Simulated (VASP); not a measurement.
Write the native input for VASP 6.6.1 that does the following.

```yaml
Task: single point
Functional: r2SCAN
Potentials_or_basis: VASP PAW PBE potentials, release 64 (In_d, P)
Cutoff: 520 eV
k_mesh: 8 × 8 × 8
Occupations: gaussian, width 0.01 eV
Spin: no spin polarisation
Dipole_correction: no
Further_INCAR_settings: ALGO = Normal; EDIFF = 1e-07; NBANDS = 16
```

The system is InP.

```
In P
1.0
     0.04803    2.95633    2.95633
     2.95633    0.04803    2.95633
     2.95633    2.95633    0.04803
In P
1 1
Direct
  0.00138 0.00138 0.00138
  0.24862 0.24862 0.24862
```

The cell was built by a generator and needn't be a form met in nature.

The cell isn't the ideal one: epitaxial_111 strain -1.5%.

These files were run (other wordings do the same):

POSCAR

```
InP
1.0
    0.0480302272      2.9563295347      2.9563295347
    2.9563295347      0.0480302272      2.9563295347
    2.9563295347      2.9563295347      0.0480302272
In P
1 1
Direct
    0.0013833479      0.0013833479      0.0013833479
    0.2486166521      0.2486166521      0.2486166521
```

INCAR.step1

```
PREC = Accurate
ENCUT = 520
ISMEAR = 0
SIGMA = 0.01
LREAL = False
LASPH = True
NELM = 80
NBANDS = 16
GGA = PE
ALGO = Normal
EDIFF = 1E-4
LWAVE = True
LCHARG = False
```

INCAR.step2

```
PREC = Accurate
ENCUT = 520
EDIFF = 1E-7
ISMEAR = 0
SIGMA = 0.01
LREAL = False
LASPH = True
NELM = 80
ALGO = Normal
ISIF = 2
LWAVE = False
LCHARG = False
METAGGA = R2SCAN
LMIXTAU = True
NBANDS = 16
ISTART = 1
```

KPOINTS

```
regular mesh
0
Gamma
  8 8 8
```

Potentials or basis: VASP PAW PBE potentials, release 64 (In_d, P).

Run with:

```console
$ cat potpaw_PBE.64/In_d/POTCAR potpaw_PBE.64/P/POTCAR > POTCAR
$ cp INCAR.step1 INCAR
$ mpirun -np 1 vasp_std > vasp.out
$ cp INCAR.step2 INCAR
$ mpirun -np 1 vasp_std > vasp.out
```

It gave:

- Pressure: 1.4 GPa
- Band gap on the k mesh: 1.08 eV, direct

Caveat: the PAW data sets were made with another functional, which shifts forces and pressure a little; spin-orbit coupling is left out, which moves the levels of the heavy elements.

Wall time 60 s on 1 thread of Intel(R) Xeon(R) 6975P-C (Granite Rapids), with other jobs on the host, peak memory 0.22 GiB.
